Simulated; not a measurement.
In4Sb3As and its competing phases

These are results of DFT PBE, scalar-relativistic, plane waves, PAW, not measurements. Settings: cutoff 420 eV, Γ-centred meshes spaced at most about 0.3 Å⁻¹, and about 0.25 Å⁻¹ or finer for metals (2π included), Gaussian smearing. No spin polarisation.

Formation energies are uncorrected and refer to the elements' standard structures at the same level.

Temperature and zero-point effects are left out. For metals, differences of a few meV/atom aren't resolved. These runs have no spin–orbit coupling, which can matter for Sb. The reference form of As is held partly by dispersion forces, which this level lacks.

The competitors are the elements and 9 reference phases of this chemical system (from databases or known types, among them In2Sb, In2SbAs, In3As, In3Sb, In5Sb3, InAs, InSb, InSb3), relaxed at the same level; other known phases may be missing.

The candidate was reached from: Sb and As ordered on zinc blende sites.

```yaml
crystal:
  lattice:
    - [6.52618, 0.00000, 0.00000]
    - [0.00000, 6.52618, 0.00000]
    - [0.00000, 0.00000, 6.52618]
  atoms:
    - { symbol: In, position: [0.24166, 0.75833, 0.24166] }
    - { symbol: In, position: [0.24166, 0.24166, 0.75833] }
    - { symbol: In, position: [0.75833, 0.75833, 0.75833] }
    - { symbol: In, position: [0.75833, 0.24166, 0.24166] }
    - { symbol: Sb, position: [0.00000, 0.50000, 0.50000] }
    - { symbol: Sb, position: [0.50000, 0.50000, 0.00000] }
    - { symbol: Sb, position: [0.50000, 0.00000, 0.50000] }
    - { symbol: As, position: [0.00000, 0.00000, 0.00000] }
```

**Question.** Is it stable, and against what?

**Answer.** Not stable. Its formation energy is -0.142 eV/atom. The lowest competing mixture at this composition is this:

```csv
phase,space group,source,share of atoms,ΔE_f (eV/atom)
InAs,F-43m (No. 216),COD,0.2500,-0.244
InSb,F-43m (No. 216),COD,0.7500,-0.128
```

The mixture lies at -0.157 eV/atom, and the candidate lies 15 meV/atom above it. The candidate matches no cell in the subsets of the Crystallography Open Database and the Materials Project at hand. That margin is within the range where metastable phases are often made. Whether it is a true minimum wasn't tested by phonons.
